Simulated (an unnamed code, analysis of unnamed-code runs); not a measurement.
**U centre (hydride ion on a halide site) in LiF: local vibrational mode against experiment**

How near does this set-up come to the measured local vibrational mode? Subject: U centre (hydride ion on a halide site) in LiF. Set-up: HSE06, 32-site cell, PBE lattice, 420 eV, k: the zone centre alone. The model is a cell of 32 host atoms with 1 F taken out and 1 H put in. The frequencies come from force constants among the defect atom and its neighbours, with the masses of the isotopes named. Exact exchange opens the gap, stiffens bonds and lessens the self-interaction error, at many times the cost.

What was measured. Threefold local mode of H-: 1024 cm⁻¹, by infrared absorption (4.2-77 K) (quoted in “Electronic Absorption and Internal and External Vibrational Data of Atomic and Molecular Ions Doped in Alkali Halide Crystals (NSRDS-NBS 52)”, 1974, S. C. Jain, A. V. R. Warrier, S. K. Agarwal, quoting earlier work (1969)). Threefold local mode of D-: 746 cm⁻¹, by infrared absorption (4.2-77 K) (quoted in “Electronic Absorption and Internal and External Vibrational Data of Atomic and Molecular Ions Doped in Alkali Halide Crystals (NSRDS-NBS 52)”, 1974, S. C. Jain, A. V. R. Warrier, S. K. Agarwal, quoting earlier work (1969)).

Program: the unnamed code. Level of theory: plane-wave PAW DFT, HSE06; relaxation of all atoms of a defect supercell. Results are calculated unless marked as measured.

## (1) The starting structure

The cell holds 32 atoms: 16 Li, 15 F and 1 H. Cell: a = 7.044 Å, b = 7.044 Å, c = 7.044 Å, α = 109.5°, β = 109.5°, γ = 109.5°. It derives from LiF (space group Fm-3m). Nearest the centre at fractional (0.500, 0.500, 0.500): H27 at 0.00 Å, Li7 at 2.03 Å, Li12 at 2.03 Å, Li6 at 2.03 Å, Li16 at 2.03 Å, Li15 at 2.03 Å, Li10 at 2.03 Å, F30 at 2.88 Å.

The host's primitive cell comes from a first run (plane-wave PAW DFT, PBE; relaxation of the host's cell and atoms): vectors of 2.876, 2.876 and 2.876 Å. That is 8.41 Å³ an atom, 2.9 % over the diffraction cell's volume. The supercell is built on it.

## (2) Relaxation, charge 0

Every later number rests on the structure around the defect, so the atoms are relaxed at the host's lattice first.

relax/input.yaml

```yaml
relax:
  f_tol: 0.01
  max_steps: 80
  escape_saddle: false
crystal:
  lattice:
    - [-4.06712876, 4.06712876, 4.06712876]
    - [4.06712876, -4.06712876, 4.06712876]
    - [4.06712876, 4.06712876, -4.06712876]
  atoms:
    - { symbol: Li, position: [0.0, 0.0, 0.0] }
    - { symbol: Li, position: [0.0, 0.25, 0.75] }
    - { symbol: Li, position: [0.0, 0.5, 0.5] }
    - { symbol: Li, position: [0.0, 0.75, 0.25] }
    - { symbol: Li, position: [0.25, 0.0, 0.75] }
    - { symbol: Li, position: [0.25, 0.25, 0.5] }
    - { symbol: Li, position: [0.25, 0.5, 0.25] }
    - { symbol: Li, position: [0.25, 0.75, 0.0] }
    - { symbol: Li, position: [0.5, 0.0, 0.5] }
    - { symbol: Li, position: [0.5, 0.25, 0.25] }
    - { symbol: Li, position: [0.5, 0.5, 0.0] }
    - { symbol: Li, position: [0.5, 0.75, 0.75] }
    - { symbol: Li, position: [0.75, 0.0, 0.25] }
    - { symbol: Li, position: [0.75, 0.25, 0.0] }
    - { symbol: Li, position: [0.75, 0.5, 0.75] }
    - { symbol: Li, position: [0.75, 0.75, 0.5] }
    - { symbol: F, position: [0.0, 0.0, 0.5] }
    - { symbol: F, position: [0.0, 0.25, 0.25] }
    - { symbol: F, position: [0.0, 0.5, 0.0] }
    - { symbol: F, position: [0.0, 0.75, 0.75] }
    - { symbol: F, position: [0.25, 0.0, 0.25] }
    - { symbol: F, position: [0.25, 0.25, 0.0] }
    - { symbol: F, position: [0.25, 0.5, 0.75] }
    - { symbol: F, position: [0.25, 0.75, 0.5] }
    - { symbol: F, position: [0.5, 0.0, 0.0] }
    - { symbol: F, position: [0.5, 0.25, 0.75] }
    - { symbol: H, position: [0.5, 0.5, 0.5] }
    - { symbol: F, position: [0.5, 0.75, 0.25] }
    - { symbol: F, position: [0.75, 0.0, 0.75] }
    - { symbol: F, position: [0.75, 0.25, 0.5] }
    - { symbol: F, position: [0.75, 0.5, 0.25] }
    - { symbol: F, position: [0.75, 0.75, 0.0] }
basis:
  ecutwfc: 420
  xc_grid: 2
hamiltonian:
  xc: hse06
kpoints:
  mp_grid: { grid: [1, 1, 1] }
scf:
  occupations: { method: fermi_dirac, width: 0.01 }
  max_iter: 120
output:
  forces: true
checkpoint:
  write: "../relax.run"
  compress: false
  write_wavefunctions: true
  write_every: 100000
```

Started as:

```bash
$ dft run input.yaml --threads 2 --pin off --max-ram 3768MiB --backend cpu --events-out ev --progress --plain --runs-dir out
```

Numbers of over 12 decimals in the logs are rounded to 6 here.

What it wrote:

```text
[... repeated set-up lines and file paths are left out, and long positions are rounded to six places ...]
exact exchange: scf.exx.singularity resolves to wigner_seitz, which cuts the screened interaction at the faces of the exchange supercell's Wigner-Seitz cell, so that each pair interacts once, at the shortest of its separations (the periodic images that this [...]
Engine: dft, aarch64-unknown-linux-gnu
Pseudopotentials: kind: paw
Pseudopotential: Li, paw, valence charge 3, recommended cutoff 420 eV (normal), Li.paw
Pseudopotential: F, paw, valence charge 7, recommended cutoff 420 eV (normal), F.paw
Pseudopotential: H, paw, valence charge 1, recommended cutoff 420 eV (normal), H.paw
Functional definition: HSE06
  parameter a = 0.25
  parameter omega = 0.11/bohr
  exchange = pbe_x - a*pbe_x_sr(omega) + a*exact_x_sr(omega)
  correlation = pbe_c
Crystal: 32 atoms, lattice volume = 269.106 Å³
Basis set: ecut = 420 eV, 5281 PW (Γ), exchange–correlation on 96×96×96 points (8 copies of the dense FFT grid, shifted against one another)
Bands: 109, of which v1, the nominal top of the filled ones, is band 77 counted from 1 (76 counted from 0)
Symmetry: 48 space group operations
Space group: Im-3m (ITA 229), of the structure as read, at distance tolerance 6.5e-5 Å
k-points: 1
Non-local potential: Li, projectors of the file, l = 0: 3, l = 1: 2, l = 2: 1
Non-local potential: F, projectors of the file, l = 0: 2, l = 1: 2, l = 2: 1
Non-local potential: H, projectors of the file, l = 0: 2, l = 1: 1
PAW form: soft (Blöchl's): semilocal exchange-correlation on the pseudo side does not see the compensation charge
PAW frozen core: F, regenerated for the run's functional, and the local potential with it (the file was generated under x = pbe(κ = 0.804, μ = 0.219515), c = pbe(β = 0.066725))
PAW one-centre angular grid: Li, 110 points (default); XC on 96 Gauss nodes
PAW one-centre angular grid: F, 110 points (default); XC on 64 Gauss nodes
PAW one-centre angular grid: H, 110 points (default); XC on 64 Gauss nodes
Initial density: superposition of atomic densities (neutral atoms: chi_scale 0, normalization atom), corrected by the library's trained network
Initial wavefunctions: pseudopotential atomic-orbital guess
Functional: x = pbe(κ = 0.804, μ = 0.219515), c = pbe(β = 0.066725), warm-up for x = pbe(κ = 0.804, μ = 0.219515) + 0.25 (exact − pbe) at short range (hse, ω = 0.207870 Å⁻¹), c = pbe(β = 0.066725); [...]
SCF iter   1: F=—  HF=-15463.770711 eV  |F-HF|=—  |Δ(HF+E_count)|=         —  Δρ=1.00e-3  dr2=2.04e-3  ethr=1.77e-3  ⟨swp⟩=8.0  Hψ=491  notcnv=0
preconditioner: auto → none  [insulator: Δε(μ)=7.198 eV  Ē_g=19.455 eV  σ=0.010 eV  W_gap=1.00  n_scr=78 (ndim 8)  ℏωp=25.0 eV  f_vac=0.000  D(μ)=0.00/eV (n_scr^D=0)]
SCF iter   2: F=—  HF=-15463.772320 eV  |F-HF|=—  |Δ(HF+E_count)|=   1.61e-3  Δρ=3.74e-4  dr2=2.23e-4  ethr=1.32e-6  ⟨swp⟩=12.0  Hψ=367  notcnv=0
iter 3 solved again at ethr=6.47e-9 eV; its pass at ethr=1.45e-7 eV (dr2=9.96e-6 eV) is discarded
SCF iter   3: F=—  HF=-15463.772868 eV  |F-HF|=—  |Δ(HF+E_count)|=   5.48e-4  Δρ=8.49e-5  dr2=9.76e-6  ethr=6.47e-9  ⟨swp⟩=3.0  Hψ=451  notcnv=0
SCF iter   4: F=—  HF=-15463.772914 eV  |F-HF|=—  |Δ(HF+E_count)|=   4.63e-5  Δρ=2.09e-5  dr2=7.24e-7  ethr=6.34e-9  ⟨swp⟩=3.0  Hψ=228  notcnv=0
SCF iter   5: F=-15463.772915 eV  HF=-15463.772915 eV  |F-HF|=7.98e-8  |Δ(HF+E_count)|=   1.09e-6  Δρ=5.10e-6  dr2=4.04e-8  ethr=4.70e-10  ⟨swp⟩=4.0  Hψ=253  notcnv=0
SCF 1 converged in 5 iterations: F = -15463.772915 eV  dr2 = 4.04e-8
  greatest PAW one-centre occupation: 1.000 electrons in one spin orbital (limit 2), on the Li atom at site 3 (counted from 0), in its partial waves of l = 0
Initial density: handed on by an earlier stage of this run
Initial wavefunctions: those handed on with the density
Functional: x = pbe(κ = 0.804, μ = 0.219515) + 0.25 (exact − pbe) at short range (hse, ω = 0.207870 Å⁻¹), c = pbe(β = 0.066725); HSE06 as pw.x's `hse` composes it (authors' and Libxc's form: `xc: wpbeh`)
Exchange kernel: α = 0.2500, screened, ω = 0.2079 Å⁻¹, Wigner–Seitz truncation, v(0) = 647.5240 eV·Å³, q-mesh 1×1×1, nearest image of the exchange supercell L = 7.04 Å, pair-density grid 30×30×30, without the augmentation charges, whose exchange is taken in [...]
Frozen-core exchange: fock
iter 1 solved again at ethr=6.97e-5 eV; its pass at ethr=1.00e-1 eV (dr2=1.07e-1 eV) is discarded
SCF iter   1: F=—  HF=-15463.063031 eV  |F-HF|=—  |Δ(HF+E_count)|=         —  Δρ=7.96e-3  dr2=1.68e-1  ethr=6.97e-5  ⟨swp⟩=4.0  Hψ=524  notcnv=0
SCF iter   2: F=—  HF=-15463.016894 eV  |F-HF|=—  |Δ(HF+E_count)|=   4.61e-2  Δρ=5.06e-3  dr2=1.98e-2  ethr=6.97e-5  ⟨swp⟩=4.0  Hψ=287  notcnv=0
SCF iter   3: F=—  HF=-15463.046179 eV  |F-HF|=—  |Δ(HF+E_count)|=   2.93e-2  Δρ=2.03e-3  dr2=7.14e-3  ethr=1.09e-5  ⟨swp⟩=4.0  Hψ=241  notcnv=0
SCF iter   4: F=—  HF=-15463.043979 eV  |F-HF|=—  |Δ(HF+E_count)|=   2.20e-3  Δρ=6.49e-4  dr2=8.34e-4  ethr=4.51e-6  ⟨swp⟩=2.0  Hψ=214  notcnv=0
SCF iter   5: F=—  HF=-15463.043810 eV  |F-HF|=—  |Δ(HF+E_count)|=   1.69e-4  Δρ=5.71e-5  dr2=1.01e-4  ethr=4.13e-7  ⟨swp⟩=3.0  Hψ=215  notcnv=0
SCF iter   6: F=—  HF=-15463.044464 eV  |F-HF|=—  |Δ(HF+E_count)|=   6.53e-4  Δρ=2.96e-4  dr2=1.55e-4  ethr=1.19e-9  ⟨swp⟩=5.0  Hψ=349  notcnv=0
SCF iter   7: F=-15463.044372 eV  HF=-15463.044412 eV  |F-HF|=3.95e-5  |Δ(HF+E_count)|=   5.17e-5  Δρ=9.61e-6  dr2=3.35e-6  ethr=1.19e-9  ⟨swp⟩=5.0  Hψ=296  notcnv=0
SCF 2 stopped early in 7 iterations: F = -15463.044372 eV  dr2 = 3.35e-6
  Residual-converged pass: ⟨swp⟩=3.0  Hψ=184  notcnv=0  max |occ|·‖R‖ = 6.6e-6 eV (tolerance 6.7e-6 eV)  dr2=3.35e-6  dr2_onsite=8.81e-9  max |Δocc| = 0.0e0
hybrid outer 1: dexx = +3.991e-2 eV, tail = 6.51e-5 eV
SCF iter   1: F=—  HF=-15463.045398 eV  |F-HF|=—  |Δ(HF+E_count)|=         —  Δρ=6.07e-5  dr2=6.77e-6  ethr=2.11e-7  ⟨swp⟩=4.0  Hψ=294  notcnv=0
SCF iter   2: F=—  HF=-15463.045397 eV  |F-HF|=—  |Δ(HF+E_count)|=   1.54e-6  Δρ=1.63e-5  dr2=2.20e-7  ethr=3.75e-9  ⟨swp⟩=4.0  Hψ=221  notcnv=0
SCF iter   3: F=—  HF=-15463.045397 eV  |F-HF|=—  |Δ(HF+E_count)|=   7.94e-7  Δρ=8.23e-6  dr2=1.06e-7  ethr=7.52e-11  ⟨swp⟩=4.0  Hψ=272  notcnv=0
SCF iter   4: F=-15463.045397 eV  HF=-15463.045397 eV  |F-HF|=7.75e-9  |Δ(HF+E_count)|=   3.04e-8  Δρ=2.37e-6  dr2=8.61e-9  ethr=6.42e-11  ⟨swp⟩=4.0  Hψ=223  notcnv=0
SCF 3 converged in 4 iterations: F = -15463.045397 eV  dr2 = 8.61e-9
  Residual-converged pass: ⟨swp⟩=2.0  Hψ=180  notcnv=0  max |occ|·‖R‖ = 3.2e-6 eV (tolerance 3.6e-6 eV)  dr2=8.51e-9  dr2_onsite=6.59e-10  max |Δocc| = 0.0e0
hybrid outer 2: dexx = +8.576e-7 eV, tail = 3.73e-8 eV, Δε = 9.58e-4 eV (about 2.35e-5 eV left of the loop's levels), ΔF = 4.64e-4 eV/Å (tail 1.31e-4)
relax step   1: F+E_penalty+E_count = -15463.04539756 eV  Δ(F+E_penalty+E_count) = +0.000e0 eV  max|allowed force component| = 1.022e-1 eV/Å  Δτ_max = 0.0000 Å  (16 SCF iters, accepted)
[... the SCF cycles and remarks between the steps are left out from here to the last step ...]
relax step   2: F+E_penalty+E_count = -15463.04940782 eV  Δ(F+E_penalty+E_count) = -4.010e-3 eV  max|allowed force component| = 4.962e-2 eV/Å  Δτ_max = 0.0087 Å  (7 SCF iters, dr2 threshold 6.53e-7 eV, accepted)
relax step   3: F+E_penalty+E_count = -15463.05108807 eV  Δ(F+E_penalty+E_count) = -1.680e-3 eV  max|allowed force component| = 3.186e-3 eV/Å  Δτ_max = 0.0102 Å  (11 SCF iters, dr2 threshold 1.54e-7 eV, accepted)
iter 1 solved again at ethr=8.47e-12 eV; its pass at ethr=1.00e-1 eV (dr2=1.30e-8 eV) is discarded
SCF iter   1: F=—  HF=-15463.051088 eV  |F-HF|=—  |Δ(HF+E_count)|=         —  Δρ=5.07e-6  dr2=1.50e-8  ethr=8.47e-12  ⟨swp⟩=6.0  Hψ=397  notcnv=0
SCF iter   2: F=-15463.051088 eV  HF=-15463.051088 eV  |F-HF|=2.89e-9  |Δ(HF+E_count)|=   7.81e-9  Δρ=2.46e-6  dr2=4.42e-9  ethr=8.47e-12  ⟨swp⟩=2.0  Hψ=186  notcnv=0
SCF 9 converged in 2 iterations: F = -15463.051088 eV  dr2 = 4.42e-9
  Residual-converged pass: ⟨swp⟩=2.0  Hψ=175  notcnv=0  max |occ|·‖R‖ = 2.2e-6 eV (tolerance 6.7e-6 eV)  dr2=4.42e-9  dr2_onsite=6.56e-11  max |Δocc| = 0.0e0
hybrid outer 1: dexx = +3.820e-11 eV, tail = 6.26e-9 eV
SCF iter   1: F=—  HF=-15463.051088 eV  |F-HF|=—  |Δ(HF+E_count)|=         —  Δρ=2.46e-6  dr2=3.10e-9  ethr=2.89e-11  ⟨swp⟩=5.0  Hψ=221  notcnv=0
SCF iter   2: F=-15463.051088 eV  HF=-15463.051088 eV  |F-HF|=8.19e-10  |Δ(HF+E_count)|=   2.27e-9  Δρ=1.21e-6  dr2=7.31e-10  ethr=2.01e-12  ⟨swp⟩=2.0  Hψ=186  notcnv=0
SCF 10 converged in 2 iterations: F = -15463.051088 eV  dr2 = 7.31e-10
  Residual-converged pass: ⟨swp⟩=2.0  Hψ=183  notcnv=0  max |occ|·‖R‖ = 6.9e-7 eV (tolerance 1.4e-6 eV)  dr2=7.36e-10  dr2_onsite=1.60e-11  max |Δocc| = 0.0e0
hybrid outer 2: dexx = +8.640e-12 eV, tail = 1.49e-9 eV, Δε = 9.73e-6 eV (about 3.70e-5 eV left of the loop's levels), ΔF = 7.66e-6 eV/Å (tail 3.74e-5)
relax step   4: F+E_penalty+E_count = -15463.05108807 eV  Δ(F+E_penalty+E_count) = -1.128e-9 eV  max|allowed force component| = 3.108e-3 eV/Å  Δτ_max = 0.0000 Å  (4 SCF iters, accepted)
hybrid SCF converged: 2 outer / 4 inner (+0 warm-up), last move |dexx| = 8.64e-12 eV, tail = 1.49e-9 eV
Stability not checked: this state was not tested for a lower state beside it, because the functional holds exact exchange (a hybrid, or Hartree-Fock), whose exchange loop this test does not read (fock_operator; see scf.lower_state_search)
Free energy (F): -15463.051088 eV
Harris-Foulkes:  -15463.051088 eV  (|F-HF|=8.19e-10)
Internal energy: -15463.051088 eV  (E = F + TS)
E sigma→0 (E₀):  -15463.051088 eV
Fermi energy:    5.969369 eV
--- Per-component energies (eV) ---
  E_band       = -2289.295338
  E_kinetic    = 3517.709185
  E_local      = -10234.452315  (includes V_loc(G=0)·N_el)
  E_nonlocal   = 552.275317
  E_hartree    = 3636.221968
  E_xc         = -1121.513252
  E_vxc        = -1426.262181  (∫ρ·V_xc dr)
  E_exx        = -588.423177  (= α·E_x^exact, valence–valence)
  E_paw        = -3039.042268  (= ΣΔE_a)
  E_vpaw       = -794.195132  (= ΣTr[D̂ρ^β])
  E_aug_tail   = 0.032365  (compensation charges beyond the density's cutoff)
  E_ewald      = -8185.405946
  E_core_change = -0.452968  (= ΣΔE_core)
  E_smearing   = -0.000000  (= −TS)
  E_closure    = 0.000002  (closes the sum)
  Σ components = -15463.051088   (vs F -15463.051088, Δ=0.00e0)
--- Forces (eV/Å), atoms counted from 1 ---
  atom   1  Li    -0.00000000    -0.00000000     0.00000000
  atom   2  Li     0.00000000     0.00000000     0.00000000
  atom   3  Li    -0.00000000     0.00000000    -0.00000000
  atom   4  Li     0.00000000     0.00000000     0.00000000
  atom   5  Li    -0.00000000     0.00000000     0.00000000
  atom   6  Li     0.00000000     0.00000000    -0.00075134
  atom   7  Li     0.00000000    -0.00075134    -0.00000000
  atom   8  Li    -0.00000000     0.00000000     0.00000000
  atom   9  Li    -0.00000000     0.00000000     0.00000000
  atom  10  Li    -0.00075134    -0.00000000     0.00000000
  atom  11  Li    -0.00000000    -0.00000000    -0.00000000
  atom  12  Li     0.00075134    -0.00000000     0.00000000
  atom  13  Li    -0.00000000     0.00000000    -0.00000000
  atom  14  Li    -0.00000000     0.00000000     0.00000000
  atom  15  Li     0.00000000     0.00075134    -0.00000000
  atom  16  Li     0.00000000     0.00000000     0.00075134
  atom  17  F     -0.00000000     0.00000000     0.00000000
  atom  18  F      0.00000000    -0.00310758    -0.00310758
  atom  19  F     -0.00000000    -0.00000000     0.00000000
  atom  20  F      0.00000000     0.00310758     0.00310758
  atom  21  F     -0.00310758     0.00000000    -0.00310758
  atom  22  F     -0.00310758    -0.00310758     0.00000000
  atom  23  F      0.00310758    -0.00000000    -0.00310758
  atom  24  F      0.00310758    -0.00310758     0.00000000
  atom  25  F      0.00000000     0.00000000     0.00000000
  atom  26  F      0.00000000     0.00310758    -0.00310758
  atom  27  H     -0.00000000     0.00000000    -0.00000000
  atom  28  F      0.00000000    -0.00310758     0.00310758
  atom  29  F      0.00310758    -0.00000000     0.00310758
  atom  30  F     -0.00310758     0.00310758    -0.00000000
  atom  31  F     -0.00310758     0.00000000     0.00310758
  atom  32  F      0.00310758     0.00310758    -0.00000000
  max |Σ_I F_I| component: 2.60e-18 eV/Å
--- Band table (eV) ---
  k-point 0: bands = ["-44.2007", "-44.1680", "-44.1680", "-44.1680", [... 91 left out ...] "16.5652", "16.8317", "16.8317", "16.8317"]
  guard bands above this table: 10 of the run's 109 bands. The solve was not asked for them (output.publish_guard_bands: true or output.eigenvalues: true publishes all)
--- Relaxed structure (4 steps of the walk, 4 accepted, 0 SCFs on fresh bases) ---
  F+E_penalty+E_count = -15463.05108807 eV   max|allowed force component| = 3.108e-3 eV/Å
  atoms:
    - { symbol: Li, position: [0, 0, 0] }
    - { symbol: Li, position: [0.0, 0.250000, 0.75] }
    - { symbol: Li, position: [0, 0.5, 0.5] }
    - { symbol: Li, position: [0.0, 0.75, 0.250000] }
    - { symbol: Li, position: [0.250000, 0.0, 0.75] }
    - { symbol: Li, position: [0.247668, 0.247668, 0.5] }
    - { symbol: Li, position: [0.247668, 0.5, 0.247668] }
    - { symbol: Li, position: [0.250000, 0.75, 0.0] }
    - { symbol: Li, position: [0.5, 0, 0.5] }
    - { symbol: Li, position: [0.5, 0.247668, 0.247668] }
    - { symbol: Li, position: [0.5, 0.5, 0] }
    - { symbol: Li, position: [0.500000, 0.752332, 0.752332] }
    - { symbol: Li, position: [0.75, 0.0, 0.250000] }
    - { symbol: Li, position: [0.75, 0.250000, 0.0] }
    - { symbol: Li, position: [0.752332, 0.500000, 0.752332] }
    - { symbol: Li, position: [0.752332, 0.752332, 0.5] }
    - { symbol: F, position: [0.0, 0.0, 0.5] }
    - { symbol: F, position: [-0.000380, 0.249810, 0.249810] }
    - { symbol: F, position: [0.0, 0.5, 0.0] }
    - { symbol: F, position: [0.000380, 0.750190, 0.750190] }
    - { symbol: F, position: [0.249810, -0.000380, 0.249810] }
    - { symbol: F, position: [0.249810, 0.249810, -0.000380] }
    - { symbol: F, position: [0.249810, 0.500000, 0.750190] }
    - { symbol: F, position: [0.249810, 0.750190, 0.500000] }
    - { symbol: F, position: [0.5, 0.0, 0.0] }
    - { symbol: F, position: [0.500000, 0.249810, 0.750190] }
    - { symbol: H, position: [0.5, 0.5, 0.5] }
    - { symbol: F, position: [0.5, 0.750190, 0.249810] }
    - { symbol: F, position: [0.750190, 0.000380, 0.750190] }
    - { symbol: F, position: [0.750190, 0.249810, 0.500000] }
    - { symbol: F, position: [0.750190, 0.5, 0.249810] }
    - { symbol: F, position: [0.750190, 0.750190, 0.000380] }
```

Elapsed: 38 s, on 2 threads of Arm Neoverse V1, shared host; peak memory 0.59 GiB.

[end of part 1 of 2]

[Logs are printed without paths, hosts, clocks, repeated set-up lines and the standing remarks that a program may print on its own settings, such as how far it seeks lower states.]

[Hosts, paths, dates, database ids (printed as entryN), source tags and the programs' standing remarks are cut or masked in the printed files.]

[For some hosts the program warned that the k-mesh of the response run may be too coarse for force constants and the static dielectric constant; such warnings are not shown here.]
